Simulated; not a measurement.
**SrTe: the cell at several levels of theory**

The task here is to estimate one member of a computed series from the others.

The runs shown are made with an electronic-structure code. PAW datasets, plane waves, zero pressure. The calculation is spin-unpolarised, and the structure need not be a phase that has been made.

## The cell

It is cubic, Pm-3m (No. 221); conventional cell a = 4.210 Å, 37.31 Å³ an atom. Near Sr stand 8 Te at 3.65 Å; near Te stand 8 Sr at 3.65 Å.

As a file:

```cif
data_structure
_symmetry_space_group_name_H-M 'Pm-3m'
_symmetry_Int_Tables_number 221
_cell_length_a 4.2100
_cell_length_b 4.2100
_cell_length_c 4.2100
_cell_angle_alpha 90.000
_cell_angle_beta 90.000
_cell_angle_gamma 90.000
_cell_volume 74.62
loop_
_atom_site_label
_atom_site_type_symbol
_atom_site_symmetry_multiplicity
_atom_site_Wyckoff_symbol
_atom_site_fract_x
_atom_site_fract_y
_atom_site_fract_z
_atom_site_occupancy
Sr1 Sr 1 a 0.00000 0.00000 0.00000 1
Te1 Te 1 b 0.50000 0.50000 0.50000 1
```

Set-up of the first run:

File input.yaml:

```yaml
crystal:
  lattice:
    - [4.2099746544, 0.0, 0.0]
    - [0.0, 4.2099746544, 0.0]
    - [0.0, 0.0, 4.2099746544]
  atoms:
    - { symbol: Sr, position: [0.0, 0.0, 0.0] }
    - { symbol: Te, position: [0.5, 0.5, 0.5] }
kpoints:
  mp_grid: { grid: [6, 6, 6] }
hamiltonian:
  xc: pbe
scf:
  occupations: { method: fermi_dirac, width: 0.02 }
relax:
  f_tol: 0.005
  cell: {}
```

Launch:

```
$ dft run input.yaml --threads 2 --pin off --max-ram 2211MiB --backend cpu --events-out ev --progress --plain --runs-dir out
```

Among the steps run: Relaxation with PBE; r2SCAN: cell and atoms; Relaxation with PBEsol; LDA: cell and atoms; Relaxation with HSE06.

One table of the session follows, with a row left open; its other results are not shown here.

```
 level  a (Å)  volume (Å³/atom)
   PBE      ?                 ?
r2SCAN  4.079            33.933
PBEsol  4.016            32.381
   LDA  3.966            31.191
 HSE06  4.076            33.857
```

Q: Estimate the row for PBE from the others.

The run gave: a (Å): 4.087; volume (Å³/atom): 34.127. In the column «a (Å)» it is the highest.

What this shows: From the start to the first minimum the volume moved by -8.5 %. LDA gives the smallest cell and PBE the largest; they differ by 9.4 % in volume, a mean of 3.0 % in length. The meshes differ: PBE 6×6×6, r2SCAN 6×6×6, PBEsol 6×6×6, LDA 6×6×6, HSE06 4×4×4.

Wall times with 2 atoms in the input: LDA relaxation, 2.8 s; PBEsol relaxation, 2.9 s; PBE relaxation, 4.2 s; r2SCAN relaxation, 5.1 s; HSE06 relaxation, 31 s. They ran on 2 threads of Arm Neoverse V1. The times give a sense of scale, and aren't a controlled comparison. The hosts were shared, and the program was a development build.
